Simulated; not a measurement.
This input for La₃In in the antiAuCu3 structure was spoiled on purpose:

```yaml
crystal:
  lattice:
    - [5.0753977258, 0.0, 0.0]
    - [0.0, 5.0753977258, 0.0]
    - [0.0, 0.0, 5.0753977258]
  atoms:
    - { symbol: La, position: [0.0, 0.5, 0.5], spin: 2.0 }
    - { symbol: La, position: [0.5, 0.5, 0.0] }
    - { symbol: La, position: [0.5, 0.0, 0.5] }
    - { symbol: In, position: [0.0, 0.0, 0.0] }
basis:
  ecutwfc: 420
  ecutrho_ratio: 4
kpoints:
  mp_grid: { grid: [8, 8, 8] }
hamiltonian:
  xc: pbe
scf:
  occupations: { method: gaussian, width: 0.05 }
  max_iter: 50
output:
  forces: true
  stress: true
```

Launched as:
```sh
dft run input.yaml --threads 4 --pin off --max-ram 7168MiB --backend cpu --events-out ev --progress --plain --runs-dir out
```

Problem. What is wrong with it?

Solution. A moment without spin polarisation. Against the sound input: magnetization: {"noncollinear": true, "spin_orbit": true} → null; crystal.atoms[0].spin: 2.0 (the cap on iterations is only a precaution).

What the program printed:

```
Error: inconsistent input (magnetization.spin_polarized): false but per-atom `spin:`, `per_species`, `initial_magnetization`, `magnetic_field`, or `spin_locking` is set
```

The input was refused before any iteration. Run time: 0.03 s on 4 threads of Arm Neoverse V1, with other jobs on the host, peak memory 0.03 GiB. The run before the change (PBE with spin–orbit coupling, 420 eV, 8×8×8 mesh) gave:

| run | P (GPa) | gap on the mesh (eV) | cell moment (μB) | largest force component (eV/Å) |
| --- | --- | --- | --- | --- |
| sound | 0.0 | metal | 0.00 (no moment typed) | 0.000 |

The start was a prototype's sites filled with these elements; the Crystallography Open Database holds the compound in this structure.
